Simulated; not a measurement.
**Σ5 (210) boundary in bcc Nb with Sn (substitutional): structure and resistance**

Aim: the relaxed structure and the specific resistance of the Σ5 (210) boundary in bcc Nb with Sn (substitutional).

Main program and level: unnamed code; plane-wave DFT, PBE, PAW files; relaxation of a bicrystal slab with its lowest layers held; PAW set soft_1, in the first sound run; inputs show where later runs differ.

**1. The structure**

The cell holds 25 atoms: 24 Nb and 1 Sn. Its edges and angles: a = 7.393 Å, b = 3.306 Å, c = 29.483 Å, α = 90.0°, β = 90.0°, γ = 90.0°. It derives from Nb. built on the (2 1 0) plane; 2 overlapping atoms removed and the grains opened by 0 Å. Vacuum lies along c.

**2. Relaxing the bicrystal**

The boundary is built by mirroring the lower grain in the boundary plane and removing any atoms that overlap; then the Sn is put in at the boundary. A thin bicrystal slab is relaxed first, with the lowest layers held and the upper grain free to shift and open.

File input.yaml:

```yaml
crystal:
  lattice:
    - [7.393111554, 0.0, 0.0]
    - [0.0, 3.3063, 0.0]
    - [0.0, 0.0, 29.482778885]
  atoms:
    - { symbol: Nb, position: [0.7, 0.5, 0.1695905267] }
    - { symbol: Nb, position: [0.0, 0.0, 0.1946665604] }
    - { symbol: Nb, position: [0.3, 0.5, 0.219742594] }
    - { symbol: Nb, position: [0.6, 0.0, 0.2448186277] }
    - { symbol: Nb, position: [0.9, 0.5, 0.2698946613] }
    - { symbol: Nb, position: [0.2, 0.0, 0.294970695] }
    - { symbol: Nb, position: [0.5, 0.5, 0.3200467286] }
    - { symbol: Nb, position: [0.8, 0.0, 0.3451227623] }
    - { symbol: Nb, position: [0.1, 0.5, 0.3701987959] }
    - { symbol: Nb, position: [0.4, 0.0, 0.3952748296] }
    - { symbol: Nb, position: [0.7, 0.5, 0.4203508632] }
    - { symbol: Sn, position: [0.0, 0.0, 0.4454268969] }
    - { symbol: Nb, position: [0.4, 0.0, 0.4955789642] }
    - { symbol: Nb, position: [0.1, 0.5, 0.5206549978] }
    - { symbol: Nb, position: [0.8, 0.0, 0.5457310315] }
    - { symbol: Nb, position: [0.5, 0.5, 0.5708070651] }
    - { symbol: Nb, position: [0.2, 0.0, 0.5958830988] }
    - { symbol: Nb, position: [0.9, 0.5, 0.6209591324] }
    - { symbol: Nb, position: [0.6, 0.0, 0.6460351661] }
    - { symbol: Nb, position: [0.3, 0.5, 0.6711111997] }
    - { symbol: Nb, position: [0.0, 0.0, 0.6961872333] }
    - { symbol: Nb, position: [0.7, 0.5, 0.721263267] }
    - { symbol: Nb, position: [0.4, 0.0, 0.7463393006] }
    - { symbol: Nb, position: [0.1, 0.5, 0.7714153343] }
    - { symbol: Nb, position: [0.8, 0.0, 0.7964913679] }
kpoints:
  mp_grid: { grid: [3, 7, 1] }
hamiltonian:
  xc: pbe
  pseudopotentials: { kind: paw, paw: { folder: soft_1 } }
scf:
  occupations: { method: fermi_dirac, width: 0.1 }
relax:
  f_tol: 0.03
  max_steps: 80
  constraints: [{ sites: [0, 1, 2, 3, 4] }]
```

Run with:

```bash
$ dft run input.yaml --threads 4 --pin off --max-ram 15360MiB --backend cpu --events-out ev --progress --plain --runs-dir out
```

Numbers of over 12 decimals in the logs are rounded to 6 here.

The program printed:

```text
Engine: dft, aarch64-unknown-linux-gnu
Pseudopotentials: kind: paw
Pseudopotential: Nb, paw, valence charge 13, recommended cutoff 420 eV (normal), soft_1/Nb.paw
Pseudopotential: Sn, paw, valence charge 14, recommended cutoff 420 eV (normal), soft_1/Sn.paw
Functional definition: PBE
  parameter kappa = 0.804
  parameter beta = 0.066725
  exchange = pbe_x(kappa = kappa, mu = beta*pi^2/3)
  correlation = pbe_c(beta = beta)
Crystal: 25 atoms, lattice volume = 720.672 Å³
Basis set: ecut = 420 eV, 14213 PW (Γ), exchange–correlation on 100×48×400 points (8 copies of the dense FFT grid, shifted against one another)
Bands: 196, of which v1, the nominal top of the filled ones, is band 163 counted from 1 (162 counted from 0)
Symmetry: 2 space group operations
Space group: Pm (ITA 6), of the structure as read, at distance tolerance 9.0e-5 Å
k-points: 8 of 21 (time reversal used)
Non-local potential: Nb, projectors of the file, l = 0: 3, l = 1: 2, l = 2: 2, l = 3: 1
Non-local potential: Sn, projectors of the file, l = 0: 2, l = 1: 2, l = 2: 2, l = 3: 1
PAW form: soft (Blöchl's): semilocal exchange-correlation on the pseudo side does not see the compensation charge
PAW one-centre angular grid: Nb, 590 points (default); XC on 64 Gauss nodes
PAW one-centre angular grid: Sn, 590 points (default); XC on 64 Gauss nodes
Initial density: superposition of atomic densities (neutral atoms: chi_scale 0, normalization atom)
Initial wavefunctions: pseudopotential atomic-orbital guess
Functional: x = pbe(κ = 0.804, μ = 0.219515), c = pbe(β = 0.066725)
SCF iter   1: F=—  HF=-115293.140457 eV  |F-HF|=—  |Δ(HF+E_count)|=         —  Δρ=7.22e-2  dr2=3.21e2  ethr=3.10e-3  ⟨swp⟩=8.1  Hψ=7203  notcnv=0
preconditioner: auto → LDOS  [metal: Δε(μ)=0.011 eV  Ē_g=3.873 eV  σ=0.100 eV  W_gap=0.03  n_scr=164 (ndim 8)  ℏωp=15.4 eV  f_vac=0.287  D(μ)=21.33/eV (n_scr^D=154)  β→1.0]
SCF iter   2: F=—  HF=-115287.489841 eV  |F-HF|=—  |Δ(HF+E_count)|=    5.65e0  Δρ=7.66e-2  dr2=6.89e2  ethr=3.10e-3  ⟨swp⟩=13.9  Hψ=9161  notcnv=0  defer=12
SCF iter   3: F=—  HF=-115271.844200 eV  |F-HF|=—  |Δ(HF+E_count)|=    1.56e1  Δρ=1.96e-2  dr2=2.17e1  ethr=3.10e-3  ⟨swp⟩=12.5  Hψ=7392  notcnv=0  defer=4
SCF iter   4: F=—  HF=-115271.089428 eV  |F-HF|=—  |Δ(HF+E_count)|=   7.55e-1  Δρ=5.04e-3  dr2=7.28e-1  ethr=3.10e-3  ⟨swp⟩=4.0  Hψ=1978  notcnv=0  defer=3
SCF iter   5: F=—  HF=-115271.055291 eV  |F-HF|=—  |Δ(HF+E_count)|=   3.41e-2  Δρ=2.41e-3  dr2=5.43e-1  ethr=2.23e-4  ⟨swp⟩=6.0  Hψ=3056  notcnv=0  defer=5
SCF iter   6: F=—  HF=-115271.050274 eV  |F-HF|=—  |Δ(HF+E_count)|=   5.02e-3  Δρ=1.32e-3  dr2=1.41e-1  ethr=1.67e-4  ⟨swp⟩=2.2  Hψ=1797  notcnv=0  defer=3
SCF iter   7: F=—  HF=-115271.047204 eV  |F-HF|=—  |Δ(HF+E_count)|=   3.07e-3  Δρ=3.04e-4  dr2=2.87e-3  ethr=4.33e-5  ⟨swp⟩=1.9  Hψ=1657  notcnv=0  defer=1
SCF iter   8: F=—  HF=-115271.046362 eV  |F-HF|=—  |Δ(HF+E_count)|=   8.42e-4  Δρ=9.91e-5  dr2=1.24e-4  ethr=8.79e-7  ⟨swp⟩=2.6  Hψ=2236  notcnv=0
SCF iter   9: F=-115271.046410 eV  HF=-115271.046418 eV  |F-HF|=8.00e-6  |Δ(HF+E_count)|=   5.57e-5  Δρ=3.36e-5  dr2=1.82e-5  ethr=6.90e-9  ⟨swp⟩=4.1  Hψ=6435  notcnv=0
SCF 1 converged in 9 iterations: F = -115271.046410 eV  dr2 = 1.82e-5
  greatest PAW one-centre occupation: 0.998 electrons in one spin orbital (limit 2), on the Nb atom at site 5 (counted from 0), in its partial waves of l = 0
relax step   1: F+E_penalty+E_count = -115271.04640994 eV  Δ(F+E_penalty+E_count) = +0.000e0 eV  max|allowed force component| = 1.675e0 eV/Å  Δτ_max = 0.0000 Å  (9 SCF iters, dr2 threshold 2.25e-5 eV, accepted)
Initial density: handed on by an earlier stage of this run
Initial wavefunctions: those handed on with the density
iter 1 solved again at ethr=1.87e-3 eV; its pass at ethr=3.10e-3 eV (dr2=6.09e0 eV) is discarded
SCF iter   1: F=—  HF=-115272.016411 eV  |F-HF|=—  |Δ(HF+E_count)|=         —  Δρ=1.27e-2  dr2=6.37e0  ethr=1.87e-3  ⟨swp⟩=1.8  Hψ=5378  notcnv=0
preconditioner: auto → LDOS  [metal: Δε(μ)=0.007 eV  Ē_g=3.264 eV  σ=0.100 eV  W_gap=0.02  n_scr=164 (ndim 8)  ℏωp=15.4 eV  f_vac=0.294  D(μ)=30.89/eV (n_scr^D=290)  β→1.0]
SCF iter   2: F=—  HF=-115271.682911 eV  |F-HF|=—  |Δ(HF+E_count)|=   3.33e-1  Δρ=3.83e-3  dr2=2.39e-1  ethr=1.87e-3  ⟨swp⟩=4.5  Hψ=2291  notcnv=0
SCF iter   3: F=—  HF=-115271.674021 eV  |F-HF|=—  |Δ(HF+E_count)|=   8.89e-3  Δρ=1.80e-3  dr2=7.33e-2  ethr=7.33e-5  ⟨swp⟩=2.9  Hψ=3175  notcnv=0  defer=2
SCF iter   4: F=—  HF=-115271.662317 eV  |F-HF|=—  |Δ(HF+E_count)|=   1.17e-2  Δρ=4.55e-4  dr2=4.16e-3  ethr=2.25e-5  ⟨swp⟩=2.0  Hψ=2326  notcnv=0
SCF iter   5: F=—  HF=-115271.661890 eV  |F-HF|=—  |Δ(HF+E_count)|=   4.27e-4  Δρ=1.23e-4  dr2=3.85e-4  ethr=1.28e-6  ⟨swp⟩=2.0  Hψ=2429  notcnv=0
SCF iter   6: F=-115271.661885 eV  HF=-115271.661892 eV  |F-HF|=6.64e-6  |Δ(HF+E_count)|=   2.06e-6  Δρ=4.08e-5  dr2=2.25e-5  ethr=3.07e-8  ⟨swp⟩=3.0  Hψ=5794  notcnv=0
SCF 2 converged in 6 iterations: F = -115271.661885 eV  dr2 = 2.25e-5
  greatest PAW one-centre occupation: 0.998 electrons in one spin orbital (limit 2), on the Nb atom at site 20 (counted from 0), in its partial waves of l = 0
relax step   2: F+E_penalty+E_count = -115271.66188504 eV  Δ(F+E_penalty+E_count) = -6.155e-1 eV  max|allowed force component| = 6.554e-1 eV/Å  Δτ_max = 0.1949 Å  (6 SCF iters, dr2 threshold 1.00e-4 eV, accepted)
SCF iter   1: F=—  HF=-115272.334053 eV  |F-HF|=—  |Δ(HF+E_count)|=         —  Δρ=1.53e-2  dr2=1.73e1  ethr=3.10e-3  ⟨swp⟩=7.0  Hψ=4454  notcnv=0
preconditioner: auto → LDOS  [metal: Δε(μ)=0.005 eV  Ē_g=3.309 eV  σ=0.100 eV  W_gap=0.01  n_scr=164 (ndim 8)  ℏωp=15.4 eV  f_vac=0.300  D(μ)=29.19/eV (n_scr^D=272)  β→1.0]
SCF iter   2: F=—  HF=-115271.956752 eV  |F-HF|=—  |Δ(HF+E_count)|=   3.77e-1  Δρ=4.56e-3  dr2=4.44e-1  ethr=3.10e-3  ⟨swp⟩=2.2  Hψ=1938  notcnv=0
SCF iter   3: F=—  HF=-115271.939926 eV  |F-HF|=—  |Δ(HF+E_count)|=   1.68e-2  Δρ=2.67e-3  dr2=1.14e-1  ethr=1.36e-4  ⟨swp⟩=2.1  Hψ=3005  notcnv=0
SCF iter   4: F=—  HF=-115271.921395 eV  |F-HF|=—  |Δ(HF+E_count)|=   1.85e-2  Δρ=4.59e-4  dr2=4.80e-3  ethr=3.49e-5  ⟨swp⟩=2.1  Hψ=2711  notcnv=0
SCF iter   5: F=—  HF=-115271.919827 eV  |F-HF|=—  |Δ(HF+E_count)|=   1.57e-3  Δρ=1.45e-4  dr2=4.56e-4  ethr=1.47e-6  ⟨swp⟩=3.0  Hψ=2339  notcnv=0
SCF iter   6: F=—  HF=-115271.919828 eV  |F-HF|=—  |Δ(HF+E_count)|=   1.06e-6  Δρ=5.53e-5  dr2=5.63e-5  ethr=1.40e-7  ⟨swp⟩=2.0  Hψ=2199  notcnv=0
SCF iter   7: F=-115271.919827 eV  HF=-115271.919829 eV  |F-HF|=1.87e-6  |Δ(HF+E_count)|=   7.83e-7  Δρ=1.85e-5  dr2=6.05e-6  ethr=8.24e-9  ⟨swp⟩=5.0  Hψ=5410  notcnv=0
SCF 3 converged in 7 iterations: F = -115271.919827 eV  dr2 = 6.05e-6
relax step   3: F+E_penalty+E_count = -115271.91982705 eV  Δ(F+E_penalty+E_count) = -2.579e-1 eV  max|allowed force component| = 4.155e-1 eV/Å  Δτ_max = 0.1943 Å  (7 SCF iters, dr2 threshold 2.68e-5 eV, accepted)
[... from here on, the SCF cycles and remarks between the steps are left out ...]
relax step   4: F+E_penalty+E_count = -115272.07583751 eV  Δ(F+E_penalty+E_count) = -1.560e-1 eV  max|allowed force component| = 2.827e-1 eV/Å  Δτ_max = 0.1948 Å  (7 SCF iters, dr2 threshold 2.64e-5 eV, accepted)
relax step   5: F+E_penalty+E_count = -115272.10934124 eV  Δ(F+E_penalty+E_count) = -3.350e-2 eV  max|allowed force component| = 1.046e-1 eV/Å  Δτ_max = 0.1527 Å  (7 SCF iters, dr2 threshold 3.21e-5 eV, accepted)
relax step   6: F+E_penalty+E_count = -115272.10594046 eV  Δ(F+E_penalty+E_count) = +3.401e-3 eV  max|allowed force component| = 4.193e-1 eV/Å  Δτ_max = 0.0743 Å  (7 SCF iters, dr2 threshold 1.50e-6 eV, rejected (line search))
relax step   7: F+E_penalty+E_count = -115272.12072264 eV  Δ(F+E_penalty+E_count) = -1.138e-2 eV  max|allowed force component| = 5.659e-2 eV/Å  Δτ_max = 0.0362 Å  (7 SCF iters, accepted)
relax step   8: F+E_penalty+E_count = -115272.12315597 eV  Δ(F+E_penalty+E_count) = -2.433e-3 eV  max|allowed force component| = 1.299e-1 eV/Å  Δτ_max = 0.1000 Å  (8 SCF iters, accepted)
relax step   9: F+E_penalty+E_count = -115272.12510376 eV  Δ(F+E_penalty+E_count) = -1.948e-3 eV  max|allowed force component| = 1.171e-1 eV/Å  Δτ_max = 0.0496 Å  (6 SCF iters, dr2 threshold 4.94e-6 eV, accepted)
relax step  10: F+E_penalty+E_count = -115272.12916842 eV  Δ(F+E_penalty+E_count) = -4.065e-3 eV  max|allowed force component| = 3.221e-2 eV/Å  Δτ_max = 0.0249 Å  (5 SCF iters, dr2 threshold 1.11e-5 eV, accepted)
relax step  11: F+E_penalty+E_count = -115272.12932736 eV  Δ(F+E_penalty+E_count) = -1.589e-4 eV  max|allowed force component| = 3.032e-2 eV/Å  Δτ_max = 0.0102 Å  (6 SCF iters, accepted)
SCF iter   1: F=—  HF=-115272.132844 eV  |F-HF|=—  |Δ(HF+E_count)|=         —  Δρ=1.53e-3  dr2=1.62e-2  ethr=3.36e-4  ⟨swp⟩=3.0  Hψ=2615  notcnv=0
preconditioner: auto → LDOS  [metal: Δε(μ)=0.016 eV  Ē_g=3.334 eV  σ=0.100 eV  W_gap=0.04  n_scr=164 (ndim 8)  ℏωp=15.4 eV  f_vac=0.310  D(μ)=29.80/eV (n_scr^D=276)  β→1.0]
SCF iter   2: F=—  HF=-115272.130912 eV  |F-HF|=—  |Δ(HF+E_count)|=   1.93e-3  Δρ=4.98e-4  dr2=2.56e-3  ethr=4.96e-6  ⟨swp⟩=2.1  Hψ=2870  notcnv=0
SCF iter   3: F=—  HF=-115272.130440 eV  |F-HF|=—  |Δ(HF+E_count)|=   4.72e-4  Δρ=1.66e-4  dr2=2.76e-4  ethr=7.86e-7  ⟨swp⟩=2.0  Hψ=2723  notcnv=0
SCF iter   4: F=—  HF=-115272.130360 eV  |F-HF|=—  |Δ(HF+E_count)|=   8.03e-5  Δρ=2.55e-5  dr2=9.86e-6  ethr=8.47e-8  ⟨swp⟩=2.8  Hψ=2825  notcnv=0
SCF iter   5: F=—  HF=-115272.129299 eV  |F-HF|=—  |Δ(HF+E_count)|=   1.06e-3  Δρ=1.38e-5  dr2=3.30e-6  ethr=3.02e-9  ⟨swp⟩=3.0  Hψ=3085  notcnv=0
SCF iter   6: F=—  HF=-115272.129298 eV  |F-HF|=—  |Δ(HF+E_count)|=   4.70e-7  Δρ=3.84e-6  dr2=1.64e-7  ethr=1.01e-9  ⟨swp⟩=2.1  Hψ=2398  notcnv=0
SCF iter   7: F=-115272.129298 eV  HF=-115272.129298 eV  |F-HF|=6.71e-9  |Δ(HF+E_count)|=   9.00e-8  Δρ=1.30e-6  dr2=2.09e-8  ethr=3.07e-11  ⟨swp⟩=5.0  Hψ=5152  notcnv=0
SCF 12 converged in 7 iterations: F = -115272.129298 eV  dr2 = 2.09e-8
relax step  12: F+E_penalty+E_count = -115272.12929834 eV  Δ(F+E_penalty+E_count) = +2.903e-5 eV  max|allowed force component| = 2.531e-2 eV/Å  Δτ_max = 0.0256 Å  (7 SCF iters, accepted)
SCF converged after 7 iterations
Free energy (F): -115272.129298 eV
Harris-Foulkes:  -115272.129298 eV  (|F-HF|=6.71e-9)
Internal energy: -115271.149351 eV  (E = F + TS)
E sigma→0 (E₀):  -115271.639325 eV
Entropy (-TS):   -0.979947 eV (-39.198 meV/atom)
Fermi energy:    9.867541 eV
--- Per-component energies (eV) ---
  E_band       = -4232.693405
  E_kinetic    = 9106.334412
  E_local      = -266705.881436  (includes V_loc(G=0)·N_el)
  E_nonlocal   = 2432.794541
  E_hartree    = 129484.341686
  E_xc         = -4091.997334
  E_vxc        = -4880.770371  (∫ρ·V_xc dr)
  E_paw        = -78345.097662  (= ΣΔE_a)
  E_vpaw       = -3153.868450  (= ΣTr[D̂ρ^β])
  E_aug_tail   = 0.001299  (compensation charges beyond the density's cutoff)
  E_ewald      = 92848.355141
  E_smearing   = -0.979947  (= −TS)
  E_closure    = 0.000000  (closes the sum)
  Σ components = -115272.129298   (vs F -115272.129298, Δ=0.00e0)
--- Forces (eV/Å), atoms counted from 1 ---
  atom   1  Nb     0.55562626    -0.00000000     1.64375605
  atom   2  Nb    -0.69102415     0.00000000    -0.19161104
  atom   3  Nb    -0.13921781     0.00000000    -0.16948286
  atom   4  Nb     0.50614535     0.00000000    -0.70867540
  atom   5  Nb    -0.21347680     0.00000000    -0.57345105
  atom   6  Nb     0.00129628    -0.00000000     0.00392896
  atom   7  Nb     0.00690673     0.00000000     0.00341913
  atom   8  Nb    -0.02531265    -0.00000000     0.01287317
  atom   9  Nb    -0.00648728    -0.00000000    -0.02260462
  atom  10  Nb     0.00477133    -0.00000000    -0.00732665
  atom  11  Nb     0.00038277     0.00000000     0.01321447
  atom  12  Sn    -0.00116037     0.00000000     0.00678570
  atom  13  Nb    -0.00149601    -0.00000000    -0.00358199
  atom  14  Nb     0.00626971    -0.00000000    -0.02013195
  atom  15  Nb     0.02059661     0.00000000     0.00506146
  atom  16  Nb    -0.00769845     0.00000000     0.00051612
  atom  17  Nb    -0.00415487    -0.00000000     0.00887788
  atom  18  Nb     0.00286457    -0.00000000    -0.00430653
  atom  19  Nb     0.00048029    -0.00000000     0.00206121
  atom  20  Nb    -0.00284048    -0.00000000     0.00039013
  atom  21  Nb    -0.00178964     0.00000000     0.00050846
  atom  22  Nb    -0.00400703     0.00000000     0.00417183
  atom  23  Nb    -0.00204529    -0.00000000    -0.00031290
  atom  24  Nb    -0.00598832     0.00000000    -0.00217317
  atom  25  Nb     0.00133713    -0.00000000    -0.00189967
  max |Σ_I F_I| component: 2.22e-5 eV/Å
--- Relaxed structure (12 steps of the walk, 11 accepted, 0 SCFs on fresh bases) ---
  F+E_penalty+E_count = -115272.12929834 eV   max|allowed force component| = 2.531e-2 eV/Å
  atoms:
    - { symbol: Nb, position: [0.700000, 0.500000, 0.1695905267] }
    - { symbol: Nb, position: [0.0, 0.0, 0.194667] }
    - { symbol: Nb, position: [0.3, 0.500000, 0.219742594] }
    - { symbol: Nb, position: [0.6, 0.0, 0.2448186277] }
    - { symbol: Nb, position: [0.9, 0.500000, 0.2698946613] }
    - { symbol: Nb, position: [0.202216, 2.3833291887002093e-18, 0.292563] }
    - { symbol: Nb, position: [0.504048, 0.500000, 0.321264] }
    - { symbol: Nb, position: [0.797460, -3.616012635263835e-18, 0.348775] }
    - { symbol: Nb, position: [0.099256, 0.500000, 0.363843] }
    - { symbol: Nb, position: [0.399252, 7.978039806408914e-19, 0.394469] }
    - { symbol: Nb, position: [0.678375, 0.500000, 0.437335] }
    - { symbol: Sn, position: [0.00454882, 7.284773645150801e-18, 0.438069] }
    - { symbol: Nb, position: [0.398848, 1.3060980681844832e-17, 0.482386] }
    - { symbol: Nb, position: [0.099274, 0.500000, 0.512252] }
    - { symbol: Nb, position: [0.799431, 1.786023446034694e-17, 0.527690] }
    - { symbol: Nb, position: [0.508876, 0.500000, 0.554301] }
    - { symbol: Nb, position: [0.206605, 1.2588460340937551e-17, 0.583168] }
    - { symbol: Nb, position: [0.900657, 0.500000, 0.605944] }
    - { symbol: Nb, position: [0.603498, 1.5395457090324554e-17, 0.630484] }
    - { symbol: Nb, position: [0.303190, 0.500000, 0.657425] }
    - { symbol: Nb, position: [0.00370995, 1.4131737275337856e-17, 0.681913] }
    - { symbol: Nb, position: [0.701968, 0.500000, 0.706867] }
    - { symbol: Nb, position: [0.394017, 1.3514490927200893e-17, 0.732688] }
    - { symbol: Nb, position: [0.099952, 0.500000, 0.755997] }
    - { symbol: Nb, position: [0.809475, 2.3177056709956174e-17, 0.773080] }
```

Wall time 7.8 min (4 threads of Arm Neoverse V1, shared host); peak memory 2.9 GiB; 29 min of CPU time.

The steps of the relaxation:

```tsv
step	energy less that of the first step (eV)	largest force component (eV/Å)
1	0.0000	1.6753
2	-0.6155	0.6554
3	-0.8734	0.4155
4	-1.0294	0.2827
5	-1.0629	0.1046
6	-1.0595	0.4193
7	-1.0743	0.0566
8	-1.0767	0.1299
9	-1.0787	0.1171
10	-1.0828	0.0322
11	-1.0829	0.0303
12	-1.0829	0.0253
```

Relaxation step 6 was tried and not accepted.

The run keeps the 2 symmetry operations that it works with, so distortions that break them were not tested.

The atoms that moved most (Å):

```tsv
atom	dx	dy	dz	length
Nb25	0.070	0.000	-0.690	0.694
Nb15	-0.004	0.000	-0.532	0.532
Nb11	-0.160	0.000	0.501	0.526
Nb16	0.066	0.000	-0.487	0.491
Nb19	0.026	0.000	-0.458	0.459
Nb24	0.000	0.000	-0.455	0.455
Nb18	0.005	0.000	-0.443	0.443
Nb22	0.015	0.000	-0.424	0.425
```

This step gave:

| Quantity | Value |
| --- | --- |
| free energy | -115272.1293 eV |
| energy at zero smearing | -115271.6393 eV |
| Fermi energy | 9.868 eV |

The largest force component on a free atom ends at 0.025 eV/Å, under the tolerance of 0.03, after 12 steps.

[end of part 1 of 2]

[Logs are printed without paths, hosts, clocks, repeated set-up lines and the standing remarks that a program may print on its own settings, such as how far it seeks lower states.]

[Hosts, paths, dates, database ids (printed as entryN), source tags and the programs' standing remarks are cut or masked in the printed files.]
